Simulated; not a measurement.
Here is an unrelaxed guess for In2GaAs3.

```cif
data_structure
_symmetry_space_group_name_H-M 'P 1'
_symmetry_Int_Tables_number 1
_cell_length_a 4.0432
_cell_length_b 4.0432
_cell_length_c 19.9435
_cell_angle_alpha 90.000
_cell_angle_beta 90.000
_cell_angle_gamma 120.000
_cell_volume 282.35
loop_
_atom_site_label
_atom_site_type_symbol
_atom_site_fract_x
_atom_site_fract_y
_atom_site_fract_z
_atom_site_occupancy
In1 In 0.66667 0.33333 0.16686 1
In2 In 0.66667 0.33333 0.83353 1
In3 In 0.33333 0.66667 0.00020 1
In4 In 0.33333 0.66667 0.33353 1
Ga1 Ga 0.66667 0.33333 0.50020 1
Ga2 Ga 0.33333 0.66667 0.66686 1
As1 As 0.66667 0.33333 0.29164 1
As2 As 0.66667 0.33333 0.62497 1
As3 As 0.66667 0.33333 0.95830 1
As4 As 0.33333 0.66667 0.12497 1
As5 As 0.33333 0.66667 0.45830 1
As6 As 0.33333 0.66667 0.79164 1
```

The calculation used DFT PBE, scalar-relativistic, plane waves, PAW. Plane waves to 420 eV, a k mesh through Γ of 6×6×1 on the computed 12-atom cell and Gaussian smearing (0.10 eV); no spin polarisation.

The zero of energy is the elements' standard structures at the same level; no fitted shifts are applied.

Q: How far from equilibrium is it?

A: The pressure is 12.8 GPa (the mean over three directions, positive in compression), the largest force is 1.53 eV/Å, and the energy is −0.07 eV/atom against the elements. The shortest distance is 2.48 Å.

Q: Is it a good guess?

A: A fair one: relaxing gains about 0.18 eV/atom (the start's value is from the coarse mesh, so the gain is rough) in 9 ionic steps and ends at −0.24 eV/atom on the finer mesh. The symmetry stays P3m1 (No. 156). The volume per atom grows by 17.5 %, from 23.5 to 27.6 Å³. The shortest distance goes from 2.48 Å (Ga–As and In–As) to 2.50 Å (Ga–As). Conventional cell: a = 4.261 Å, c = 21.095 Å. Around In on its first site lie 4 As at 2.64–2.67 Å; Ga on its first site has 4 As at 2.51–2.58 Å; As on its first site has 4 In at 2.64–2.67 Å; 9 more sites not described.

The last run used a 12×12×2 mesh (in the run's order of axes) for its 12-atom cell and Gaussian smearing of 0.10 eV. The reference form of As is held partly by dispersion forces, which this level lacks. The relaxation can't lower the symmetry of the start, and the grade says only how near the guess is to its own end. Symmetry constrained the relaxation, so the result can be a saddle point.

Wall time of the runs with 12 atoms in the input, where recorded: PBE single point, 32 s; PBE cell relaxation (2 runs), 3.6 to 17 min each. They ran on one thread of Intel Xeon at 2.5 GHz (Skylake/Cascade Lake). Launch command: `dft run input.yaml --threads 1 --pin off --max-ram 2560MiB --backend cpu --events-out ev --progress --plain --runs-dir out`. The times give a sense of scale, and aren't a controlled comparison. The hosts were shared with other jobs. The program was a development build.
